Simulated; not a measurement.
The elements of this relaxed trial crystal are hidden behind letters.

```
lattice vectors (Å)
   4.5984    0.0000    0.0000
   0.0000    4.5984    0.0000
   0.0000    0.0000    2.6577
fractional positions
X 0.0000 0.5000 0.0000
X 0.5000 0.0000 0.0000
X 0.0000 0.0000 0.5000
Z 0.5000 0.5000 0.5000
```

Theory: DFT PBE, scalar-relativistic, plane waves, PAW. Cutoff 420 eV, Γ-centred 10×10×18 mesh (4-atom cell), Gaussian smearing of 0.10 eV, no spin polarisation.

| Item | Value |
| --- | --- |
| Space group | P4/mmm (No. 123) |
| Conventional cell | a = 4.598 Å, c = 2.658 Å |
| Volume per atom | 14.05 Å³ |
| Density | 3.05 g/cm³ |
| Energy over the elements | 0.00 eV/atom |
| Gap on the 10×10×18 mesh of the 4-atom cell | 0 eV (a metal) |

Energies are uncorrected and count from the elements' standard states at the same level.

Question: X is a p-block element of period 3 and Z is a p-block element of period 2. Which elements are they?

Answer: X = Si, Z = F, so the formula is Si3F. Density times volume gives a mean mass of 3.05 × 14.05/1.6605 = 25.8 u per atom, and this set has 25.8 u. Among the elements that the hints allow, noble gases aside, only these give it. Si on a site of symmetry mmm is surrounded by 4 F at 2.66 Å, 6 Si at 2.66 Å and 4 Si at 3.25 Å; Si on a site of symmetry 4/mmm is surrounded by 10 Si at 2.66 Å and 4 F at 3.25 Å; around F lie 8 Si at 2.66 Å, 2 F at 2.66 Å and 4 Si at 3.25 Å (long against covalent radii, as for large ions).

An odd number of electrons in the primitive cell allows no gap without spin; a larger cell or a magnetic state could open one. Symmetry constrained the relaxation, so the result can be a saddle point. Another cell of Si3F relaxed alike, in Fm-3m, lies 176 meV/atom lower, so this cell isn't the stable form at this level.

Wall times with 4 atoms in the input, where recorded: PBE single point (3 runs), 1.1 to 5.3 s each; PBE cell relaxation (3 runs), 18 s to 4.2 min each. They ran on one thread of Arm Neoverse V1. Launch command: `dft run input.yaml --threads 1 --pin off --max-ram 2560MiB --backend cpu --events-out ev --progress --plain --runs-dir out`. This isn't a like-for-like benchmark. The hosts were shared with other jobs. The program was a development build.
